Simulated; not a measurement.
GdSe in the rocksalt structure

Computed with an electronic-structure code (plane waves, PAW, 420 eV cutoff): HSE06, scalar-relativistic, collinear spin, Γ-centred 6×6×6 mesh, 0.05 eV Gaussian smearing; PAW files: the program's generated set soft_2.

```
Gd Se
1.0
     0.00000    2.90266    2.90266
     2.90266    0.00000    2.90266
     2.90266    2.90266    0.00000
Gd Se
1 1
Direct
  0.50000 0.50000 0.50000
  0.00000 0.00000 0.00000
```

The start was a prototype's sites filled with these elements; the Crystallography Open Database holds the compound in this structure.

Magnetic state: ferromagnetic, site spin moments Gd 7.04 μB.

The volume is at zero pressure for this level.

Path: Γ–X–U | K–Γ–L–W–X, with Γ = (0.000, 0.000, 0.000), X = (0.500, 0.000, 0.500), U = (0.625, 0.250, 0.625), K = (0.375, 0.375, 0.750), L = (0.500, 0.500, 0.500), W = (0.500, 0.250, 0.750) in reciprocal vectors of the calculation's cell.

Task: Is it a metal or an insulator, and if it has a gap, where are the band edges on this path?

Result: A metal: bands cross the Fermi level.

Bands as a text map, energy in eV from the Fermi level (dashes), each leg drawn with the same width, + spin up, o spin down, # both:
```
  4.86 |   +oo o+++#    +       oo
  4.57 |   oooo oo         ooooooo
  4.29 |       o   +   oo o+ooo#  
  4.00 |       #oo         oo  o  
  3.71 | oo ++#        o+o +    ++
  3.43 |   o+#o ++o o o+ oo +##+#+
  3.14 |oo #oo++++ooooo#oo#oo##o#o
  2.86 |o#ooo#o###ooooooooo##ooo#o
  2.57 | oo##oooooooo ooo##oo#o#o#
  2.29 |o oo  + oo#o#o   #o   +#  
  2.00 |  #       o#+ o o++     + 
  1.71 |  o ++    #   # +     #  +
  1.43 | o++      #+o    o#o      
  1.14 |o +        o o+o   #o     
  0.86 |o#          #o  #  +#o    
  0.57 |++         #o+o+     +    
  0.29 |o+          #ooo          
  0.00 |---------------+----------
 -0.29 | o          + +       o   
 -0.57 |+       oo   +        +   
 -0.86 |        ++                
 -1.14 | +     o               o  
 -1.43 |  o    +               +  
 -1.71 |  +   o                   
 -2.00 |   o o+                 o 
 -2.29 |    o                   +o
 -2.57 |   + +                    
 -2.86 |    +                    +
        Γ   X   UK   Γ   L   W   X
```

It ran for 5.9 min on 4 threads of Intel(R) Xeon(R) Platinum 8259CL CPU @ 2.50GHz (Skylake/Cascade Lake), with other jobs on the host, peak memory 1.8 GiB.

No spin–orbit coupling, a notable omission for heavy elements. The run wasn't fully tested for a lower electronic state. For a metal under a hybrid functional this mesh is coarse. Site moments are of spin, integrated over atomic spheres. No antiparallel order was tried.
